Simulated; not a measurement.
All numbers below come from an electronic-structure code, DFT PBE, scalar-relativistic, plane waves, PAW. Settings: cutoff 420 eV, Γ-centred meshes spaced at most about 0.3 Å⁻¹, and about 0.25 Å⁻¹ or finer for metals (2π included), Gaussian smearing. No spin polarisation.

Each guess is relaxed in cell and atoms at zero pressure, on a coarse mesh first where it starts far from rest and then on a converged one. The steps can't lower the symmetry of the start, but it can rise. Energies are static (0 K, no zero-point motion).

Two unrelaxed guesses for Nb5N:

A.

```
Nb N
1.0
     5.23519    0.00000    0.00000
    -2.61759    4.53380    0.00000
     0.00000    0.00000    4.25312
Nb N
5 1
Direct
  0.33333 0.66667 0.00000
  0.66667 0.33333 0.00000
  0.50000 0.00000 0.50000
  0.50000 0.50000 0.50000
  0.00000 0.50000 0.50000
  0.00000 0.00000 0.00000
```

B.

```
Nb N
1.0
     5.36911    0.00000    0.00000
    -2.68456    4.64979    0.00000
     0.00000    0.00000    4.66536
Nb N
5 1
Direct
  0.00000 0.34664 0.00000
  0.65336 0.65336 0.00000
  0.34664 0.00000 0.00000
  0.66667 0.33333 0.50000
  0.33333 0.66667 0.50000
  0.00000 0.00000 0.50000
```

**Question.** Do they relax into the same structure? If not, which is lower?

**Answer.** No. B ends lower, by 0.78 eV/atom. A: P6/mmm at 16.8 Å³/atom → P6/mmm at 19.1 Å³/atom; B: P-62m at 19.4 Å³/atom → P-62m at 16.6 Å³/atom. Counting Nb atoms around N (those within 1.25 times the shortest such distance or 1.15 times the sum of covalent radii, 1.27 where that leaves under three; a plus sign parts nearer from farther groups; the shortest distance is added where it exceeds 1.18 times the sum of covalent radii), the end of A has N 6+12 from 2.9 Å and the end of B has N 12 from 2.8 Å. End of A. Conventional cell: a = 5.045 Å, c = 5.208 Å. Nb on a site of symmetry -6m2 has 3 N at 2.91 Å and 9 Nb at 2.91–2.98 Å; Nb on a site of symmetry mmm has 4 Nb at 2.52 Å and 4 Nb at 2.98 Å; around N lie 6 Nb at 2.91 Å and 12 Nb at 3.63 Å. End of B. Conventional cell: a = 4.893 Å, c = 4.805 Å. Nb on a site of symmetry m2m is surrounded by 10 Nb at 2.79–2.91 Å and 2 N at 2.89 Å; Nb on a site of symmetry -6 is surrounded by 3 N at 2.82 Å and 9 Nb at 2.82–2.91 Å; N has 12 Nb at 2.82–2.89 Å.

Ends held by symmetry can be saddle points. Neither end is the lowest form computed: that has space group I4/mmm (No. 139) and lies 1.13 eV/atom below the better end. Even the lowest of the cells shown lies +0.74 eV/atom against the elements. Some candidate types were left out of the draw beforehand, so a known form may be missing.
